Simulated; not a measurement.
**A decomposition energy, worked out: MgZn2O3**

Level of theory: DFT PBE, scalar-relativistic, plane waves, PAW. All cells share a 420 eV cutoff and Γ-centred k meshes spaced at most about 0.3 Å⁻¹ (2π included). No spin polarisation.

Formation energies are uncorrected and refer to the elements' standard structures at the same level (O₂ as a molecule).

These are static total energies at zero pressure.

A trial structure of MgZn2O3 (reached from: Mg and Zn ordered on rock salt sites; relaxed: space group I4/mmm (No. 139), a = 3.048 Å, c = 12.900 Å) has a formation energy of -1.746 eV/atom. At its composition the lowest mixture among the elements and 18 reference phases computed alike (known compounds that weren't computed, and may change it: Mg21Zn25, Mg4Zn7) consists of these:

```tsv
phase	source	ΔE_f (eV/atom)
MgO (Fm-3m)	Materials Project	-2.685
ZnO (P6_3mc)	Materials Project	-1.424
```

Task: Write the balanced decomposition and find its energy per atom, per formula unit and per mole of formula units.

Result: Balancing Mg, Zn and O gives MgZn2O3 → MgO + 2 ZnO. The left side holds 6 atoms, and the products take 2/6 (MgO) and 4/6 (ZnO) of them. The mixture therefore lies at 2/6 × (-2.685) + 4/6 × (-1.424) = -1.844 eV/atom. The reaction energy is -1.844 − (-1.746) = -0.098 eV/atom. Times 6 atoms that is -0.588 eV per MgZn2O3, and times 96.485 it is -57 kJ per mole of MgZn2O3. Decomposition is downhill, so the trial structure is unstable against this mixture.
